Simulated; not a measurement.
# Sb started on a Ba site next to Sb started on a Ba site in cubic perovskite BaZrO3, 40 atoms, charge 0

All numbers come from an electronic-structure code (PAW, plane waves, no spin–orbit coupling) at the single k point (¼, ¼, ¼) without its symmetry partners. The atoms were relaxed with PBEsol in a fixed cell; other functionals are single points on those atoms unless said otherwise. The valence top and gap of the host come from its small cell on a dense mesh, with the band extrema sought between the mesh points, lined up by the mean potential, PBEsol gap 3.17 eV, HSE06 gap 4.74 eV, r²SCAN gap 3.78 eV.

Cell: a = 8.362 Å, b = 8.362 Å, c = 8.362 Å, α = 90.00°, β = 90.00°, γ = 90.00°.

Nearest atoms after relaxation, from the placed atom (for vacancies from the middle of the vacant sites): O at 2.22 Å, O at 2.27 Å, O at 2.28 Å, O at 2.31 Å, Sb at 2.90 Å, Zr at 3.13 Å, Zr at 3.14 Å, Zr at 3.16 Å.

Chemical potentials μ are those of reference phases of the elements at zero temperature by the same functional (the usual solids, diamond for C, grey Sn, and the molecules H2, N2, O2, F2, Cl2, Br2 and S8).

| functional | E(defect) − E(host) − Σ nμ + q·E_VBM (eV) | monopole (eV) | alignment (eV) | formation energy at E_F = VBM (eV) | moment (μB) | wall time, shared host |
| --- | --- | --- | --- | --- | --- | --- |
| PBEsol | 11.41 | 0.00 | 0.00 | 11.41 | 0 (no spin) | 23 s on NVIDIA GB300 (relaxation) |
| HSE06 | 12.16 | 0.00 | 0.00 | 12.16 | 0 (no spin) | 14 s on NVIDIA GB300 |
| r²SCAN | 12.57 | 0.00 | 0.00 | 12.57 | 0 (no spin) | 3.7 s on NVIDIA GB300 |

HSE06 one-electron levels near the gap (the ten most localised at most), from the host's valence top:

```tsv
level (eV)	spin	filling	atoms sharing it	element of the atom with most weight
-0.11	both	2.00	7.9	O
0.13	both	2.00	6.9	Sb
1.87	both	2.00	5.3	Sb
4.94	both	0.00	11.8	Zr
```

r²SCAN one-electron levels near the gap (the ten most localised at most), from the host's valence top:

```
level (eV)  spin  filling  atoms sharing it  element of the atom with most weight
     -0.07  both     2.00               8.1                                     O
     -0.03  both     2.00               8.4                                    Sb
      1.58  both     2.00               5.6                                    Sb
      3.92  both     0.00              10.9                                    Zr
```

All elements are taken at their own reference at once; growth conditions shift these energies, within the limits that competing phases set.

The ideal cubic host may itself distort, and that gain is in these energies.

One k point and a cell of this size can leave errors of several tenths of an eV in such numbers.
